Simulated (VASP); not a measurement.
The system is GeP3.

```
Ge P
1.0
     3.55000    2.04959    3.46667
    -3.55000    2.04959    3.46667
     0.00000   -4.09919    3.46667
Ge P
2 6
Direct
  0.75700 0.75700 0.75700
  0.24300 0.24300 0.24300
  0.28800 0.28800 0.75800
  0.24200 0.71200 0.71200
  0.75800 0.28800 0.28800
  0.71200 0.71200 0.24200
  0.71200 0.24200 0.71200
  0.28800 0.75800 0.28800
```

The cell was built by a generator and needn't be a form met in nature.

* Program: VASP 6.6.1
* Task: relaxation of cell and atoms
* Functional: PBE
* Potentials or basis: VASP PAW PBE potentials, release 64 (Ge_d, P)
* Cutoff: 520 eV
* k mesh: 3 × 3 × 3
* Occupations: gaussian, width 0.15 eV
* Spin: no spin polarisation

At the start: pressure -2.7 GPa; volume 18.92 Å³/atom.

Question: How do energy, volume and symmetry change on relaxing?

Answer: Over 5 steps the energy falls by 24.3 meV/atom and the volume is 18.50 Å³/atom (-2.2 %); space group R-3m (No. 166, to 0.05 Å).

Step by step:
```
step  energy change (eV)  largest force (eV/Å)  pressure (GPa)  volume (Å³)
   1              0.0000                0.8336           -2.70       151.34
   2             -0.1478                0.4722            2.77       144.43
   3             -0.1645                0.2755            1.44       146.15
   4             -0.1935                0.1159           -0.20       148.24
   5             -0.1941                0.0613           -0.38       148.02
```

Final structure:
```cif
data_structure
_symmetry_space_group_name_H-M 'P 1'
_symmetry_Int_Tables_number 1
_cell_length_a 5.3135
_cell_length_b 5.3135
_cell_length_c 5.3135
_cell_angle_alpha 84.426
_cell_angle_beta 84.426
_cell_angle_gamma 84.426
_cell_volume 148.02
loop_
_atom_site_label
_atom_site_type_symbol
_atom_site_fract_x
_atom_site_fract_y
_atom_site_fract_z
_atom_site_occupancy
Ge1 Ge 0.75988 0.75988 0.75988 1
Ge2 Ge 0.24012 0.24012 0.24012 1
P1 P 0.28991 0.28991 0.76409 1
P2 P 0.23591 0.71009 0.71009 1
P3 P 0.76409 0.28991 0.28991 1
P4 P 0.71009 0.71009 0.23591 1
P5 P 0.71009 0.23591 0.71009 1
P6 P 0.28991 0.76409 0.28991 1
```

Caveat: the k mesh is coarse (spacing up to 0.40 Å⁻¹), so the values aren't converged.

Timing: the PBE cell relaxation behind this (8 atoms in its input) needed 24 s of wall time on 4 MPI ranks of Intel Xeon Platinum 8559C (Emerald Rapids). Launch command: `mpirun -np 4 vasp_std > vasp.out`. The host was shared with other jobs.
